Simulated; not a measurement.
**Charge transition levels of B started on a N site in zincblende BN**

Supercell of 64 atoms (a = 7.212 Å, b = 7.212 Å, c = 7.212 Å, α = 90.00°, β = 90.00°, γ = 90.00°), the single k point (¼, ¼, ¼) without its symmetry partners, the program with PAW and plane waves, without spin–orbit coupling. Each charge state was relaxed with PBEsol; other functionals are single points on PBEsol atoms; where several starts ran, each row takes the lowest. The valence top and gap of the host come from its small cell on a dense mesh, with the band extrema sought between the mesh points, lined up by the mean potential. Energies hold the monopole and alignment terms (assumed dielectric constant 7.1) and put the Fermi level at the host's valence top.

PBEsol (host gap 4.30 eV):

| charge | energy less that of q = +3 (eV) | moment (μB) | nearest atoms to the placed atom or the middle of the vacant sites (Å) |
| --- | --- | --- | --- |
| +3 | 0.000 | 1.0 | B 1.69, B 1.83, B 1.83, B 1.83 |
| +2 | -1.486 | 0 (no spin) | B 1.57, B 1.67, B 1.91, B 1.92 |
| +1 | -1.694 | 1.0 | B 1.58, B 1.68, B 1.68, B 1.97 |
| 0 | -0.892 | 0 (no spin) | B 1.59, B 1.60, B 1.60, B 1.94 |
| −1 | 1.105 | 1.0 | B 1.59, B 1.60, B 1.61, B 1.69 |
| −2 | 4.349 | 0 (no spin) | B 1.58, B 1.58, B 1.58, B 1.58 |

**Question.** Where do the PBEsol transition levels lie? A level (q/q′) is [E(q′) − E(q)]/(q − q′).

**Answer.** Among the charges computed, from the valence top: (+3/+2) at -1.49 eV, below the gap; (+2/+1) at -0.21 eV, below the gap; (+1/0) at 0.80 eV; (0/−1) at 2.00 eV; (−1/−2) at 3.24 eV.

**Question.** With a host gap of 5.80 eV, estimate where HSE06 puts the levels of the charges +3, +2, +1, 0, −1, −2.

**Answer.** Among the charges computed, from the valence top: (+3/+2) at -1.08 eV, below the gap; (+2/+1) at 0.26 eV; (+1/0) at 1.45 eV; (0/−1) at 2.66 eV; (−1/−2) at 4.06 eV.

HSE06 (host gap 5.80 eV):

```
charge  energy less that of q = +3 (eV)  moment (μB)  nearest atoms to the placed atom or the middle of the vacant sites (Å)
    +3                            0.000          1.0                                          B 1.69, B 1.83, B 1.83, B 1.83
    +2                           -1.084  0 (no spin)                                          B 1.57, B 1.67, B 1.91, B 1.92
    +1                           -0.824          1.0                                          B 1.58, B 1.68, B 1.68, B 1.97
     0                            0.628  0 (no spin)                                          B 1.59, B 1.60, B 1.60, B 1.94
    −1                            3.292          1.0                                          B 1.59, B 1.60, B 1.61, B 1.69
    −2                            7.348  0 (no spin)                                          B 1.58, B 1.58, B 1.58, B 1.58
```

**Question.** By HSE06 the formation energies against the elements at the valence top are 7.42 eV (q = +3), 6.34 eV (q = +2), 6.59 eV (q = +1), 8.05 eV (q = 0), 10.71 eV (q = −1), 14.77 eV (q = −2). Which of these states is stable with the Fermi level 2.90 eV above the valence top?

**Answer.** E(q) + q·E_F gives 16.12 eV (q = +3), 12.14 eV (q = +2), 9.49 eV (q = +1), 8.05 eV (q = 0), 7.81 eV (q = −1), 8.97 eV (q = −2), so q = −1.

A level within a few tenths of an eV of an edge may be shallow, or near the edge only because that functional's gap is too small. A cell of this size at one k point can't place a shallow carrier.

Each state relaxed from few starts and may have missed a lower structure; the structure can change with the charge, also beyond the atoms listed.

The alignment term reaches 0.90 eV here, and the levels are uncertain by a good part of that.

A level outside the gap means that one of its two charge states isn't stable for a Fermi level in the gap, in this cell.

Boron on the nitrogen site behaves as a deep, amphoteric defect. It brings two valence electrons fewer than nitrogen, so the doubly negative state completes the four-bond electron count. Because boron is less electronegative, the B–B bonding states lie above the mainly N 2p valence top and can also give up electrons. HSE06 places the acceptor levels at 2.66 and 4.06 eV, near the middle and in the upper part of the gap, too deep to supply holes thermally. With the Fermi level below 1.45 eV the centre is instead positive and would compensate holes from other acceptors.

The longest listed B–B contact shrinks from 1.97 Å at +1 to 1.58 Å at −2, though the +3 and +2 states do not continue this trend. This suggests a Jahn–Teller distortion of partly filled, p-like defect orbitals, which loses its driving force once they are full. A triplet neutral state, plausible with two holes in such orbitals, remains untested; if lower in energy, it would widen the Fermi-level window of the neutral charge.

Time and hardware: 16 of the runs behind this (inputs of 2 to 64 atoms) took 0.5 s to 12 min of wall time each (median 46 s), on 7 to 8 threads of Arm Neoverse V2 (where recorded), plus one NVIDIA GB200 or GB300 GPU for 4 of the runs. Among them: PBEsol single point (2 runs, 2 to 12 atoms), 0.5 to 3.6 s each on 7 to 8 threads, plus one NVIDIA GB300 GPU for one of the runs; PBEsol relaxation (5 runs, 64 atoms), 6 to 46 s each on 7 to 8 threads, plus one NVIDIA GB200 GPU for one of the runs; HSE06 single point (8 runs, 2 to 64 atoms), 5.8 s to 12 min each on 7 to 8 threads, plus one NVIDIA GB200 or GB300 GPU for 2 of the runs. Launch command of the longest: `dft run in.yaml --threads 8 --pin off --max-ram 118750MiB --runs-dir r --events-out ev --progress --plain --backend cuda --devices 0,`. This isn't a like-for-like benchmark. Some machines were shared with other jobs. The program was a development build.
